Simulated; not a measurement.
# A trial form of Ge3B2C3

Computed with DFT PBE, scalar-relativistic, plane waves, PAW. Cutoff 420 eV, Gaussian smearing, Γ-centred meshes. Cell and atoms relax first on a coarse mesh, the cell is then made exact in the group found at 0.06 to 0.08 Å, and last on a converged mesh; the steps can't lower the symmetry of their start. No spin polarisation.

This trial cell of Ge3B2C3 was written down by chemical analogy (R3m, No. 160). Its size is a guess.

```
Ge B C
1.0
     3.35000    1.93412    2.73667
    -3.35000    1.93412    2.73667
     0.00000   -3.86825    2.73667
Ge B C
3 2 3
Direct
  0.00001 0.50000 0.50000
  0.50000 0.00001 0.50000
  0.50000 0.50000 0.00001
  0.00000 0.00000 0.00000
  0.75000 0.75000 0.75000
  0.25000 0.25000 0.75001
  0.25000 0.75001 0.25000
  0.75001 0.25000 0.25000
```

Energies over the elements count from the elements' standard structures at the same level, with no fitted energy shifts.

**Question.** Where does the relaxation end?

**Answer.** The symmetry stays R3m (No. 160). The volume per atom shrinks by 16.1 %, from 13.3 to 11.2 Å³. The shortest distance goes from 2.05 Å (B–C, Ge–B and Ge–C) to 1.71 Å (B–C). Conventional cell: a = 6.243 Å, c = 7.935 Å. Around Ge lie 3 C at 1.98–2.01 Å and 1 B at 2.08 Å; around B on its first site lie 3 C at 1.71 Å and 1 B at 1.77 Å; around B on its second site lie 1 B at 1.77 Å and 3 Ge at 2.08 Å; C has 1 B at 1.71 Å and 3 Ge at 1.98–2.01 Å.

```
Ge B C
1.0
     3.12175    1.80234    2.64485
    -3.12175    1.80234    2.64485
     0.00000   -3.60469    2.64485
Ge B C
3 2 3
Direct
  0.99621 0.49022 0.49022
  0.49022 0.99621 0.49022
  0.49022 0.49022 0.99621
  0.00828 0.00828 0.00828
  0.78518 0.78518 0.78518
  0.22661 0.22661 0.77670
  0.22661 0.77670 0.22661
  0.77670 0.22661 0.22661
```

**Question.** Give its energy and gap.

**Answer.** The energy over the elements is +0.60 eV/atom and the gap on the 6×6×6 mesh of the 8-atom cell is 0 eV (a metal).

A positive value: parting into the elements would lower its energy.

The last run used Gaussian smearing of 0.10 eV. The reference form of C is held partly by dispersion forces, which this level lacks. A structure relaxed within its symmetry needn't be a true minimum. Another cell of the same search, in C2, lies 193 meV/atom lower, so this cell isn't the stable form at this level.

Cost: 3 of the runs behind this (PBE cell relaxation; inputs of 8 atoms) took 23 s to 2.8 min of wall time each, on one thread of Intel Xeon Platinum 8488C (Sapphire Rapids). Launch command: `dft run input.yaml --threads 1 --pin off --max-ram 2560MiB --backend cpu --events-out ev --progress --plain --runs-dir out`. The hosts were shared, so the times are rough. The program was a development build.
